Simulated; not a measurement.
All numbers below come from DFT PBE, scalar-relativistic, plane waves, PAW. Each cell gets a short relaxation within its symmetry: 420 eV, a coarse mesh through Γ, smearing of 0.15 eV, at most 16 steps to 0.08 eV/Å and 0.8 GPa. No spin polarisation. Energies are free energies per atom, good to about 0.1 eV/atom between metallic cells, end volumes are rough, and groups of ends are read at 0.1 Å.

Two trial cells of HfIn₄SiO₆, not yet relaxed:

A.

```yaml
crystal:
  lattice:
    - [4.95464, 0.00000, 0.00000]
    - [-2.47732, 4.29084, 0.00000]
    - [0.00000, 0.00000, 8.60236]
  atoms:
    - { symbol: Hf, position: [0.00000, 0.00000, 0.50000] }
    - { symbol: In, position: [0.33333, 0.66667, 0.21503] }
    - { symbol: In, position: [0.66667, 0.33333, 0.21503] }
    - { symbol: In, position: [0.33333, 0.66667, 0.78497] }
    - { symbol: In, position: [0.66667, 0.33333, 0.78497] }
    - { symbol: Si, position: [0.00000, 0.00000, 0.00000] }
    - { symbol: O, position: [0.50000, 0.00000, 0.32090] }
    - { symbol: O, position: [0.50000, 0.50000, 0.32090] }
    - { symbol: O, position: [0.00000, 0.50000, 0.32090] }
    - { symbol: O, position: [0.00000, 0.50000, 0.67910] }
    - { symbol: O, position: [0.50000, 0.50000, 0.67910] }
    - { symbol: O, position: [0.50000, 0.00000, 0.67910] }
```

B.

```yaml
crystal:
  lattice:
    - [5.14636, 0.00000, 0.00000]
    - [-2.57318, 4.45688, 0.00000]
    - [0.00000, 0.00000, 8.83577]
  atoms:
    - { symbol: Hf, position: [0.00000, 0.00000, 0.00000] }
    - { symbol: In, position: [0.66667, 0.33333, 0.28487] }
    - { symbol: In, position: [0.33333, 0.66667, 0.71513] }
    - { symbol: In, position: [0.33333, 0.66667, 0.28487] }
    - { symbol: In, position: [0.66667, 0.33333, 0.71513] }
    - { symbol: Si, position: [0.00000, 0.00000, 0.50000] }
    - { symbol: O, position: [0.00000, 0.50000, 0.17578] }
    - { symbol: O, position: [0.00000, 0.50000, 0.82422] }
    - { symbol: O, position: [0.50000, 0.50000, 0.17578] }
    - { symbol: O, position: [0.50000, 0.50000, 0.82422] }
    - { symbol: O, position: [0.50000, 0.00000, 0.17578] }
    - { symbol: O, position: [0.50000, 0.00000, 0.82422] }
```

Question: Which is lower as given, and which after relaxing?

Answer: As given, B is lower by 0.86 eV/atom. Relaxed, both fall into the same structure. A goes from P6/mmm at 15.2 Å³/atom to P6/mmm at 17.0 Å³/atom and gains 1.96 eV/atom. B goes from P6/mmm at 16.9 Å³/atom to P6/mmm at 16.9 Å³/atom and gains 1.11 eV/atom. The closest pair in A goes from In–O at 1.70 Å to In–O at 2.05 Å. The closest pair in B goes from In–O at 1.77 Å to In–O at 2.05 Å. At the end, in A: Hf is surrounded by 12 O at 2.99 Å and 2 Si at 3.92 Å; In has 3 O at 2.05 Å, 1 In at 2.82 Å, 3 In at 3.16 Å and 3 Si at 3.46 Å; around Si lie 12 In at 3.46 Å, 12 O at 3.85 Å and 2 Hf at 3.92 Å; O has 2 In at 2.05 Å, 1 O at 2.41 Å, 4 O at 2.74 Å, 2 Hf at 2.99 Å, 4 O at 3.65 Å and 2 Si at 3.85 Å. The lowest end among all the guesses of this search lies 1.44 eV/atom under the better of the two.

Spin–orbit coupling, which can matter for Hf, is left out.

Time and hardware: of two of the runs behind this (PBE cell relaxation; inputs of 12 atoms), the shorter took 55 s of wall time and the longer 68 s, on one thread of Intel Xeon Platinum 8175M (Skylake/Cascade Lake). Launch command: `dft run input.yaml --threads 1 --pin off --max-ram 2560MiB --backend cpu --events-out ev --progress --plain --runs-dir out`. The hosts were shared with other jobs. The program was a development build.
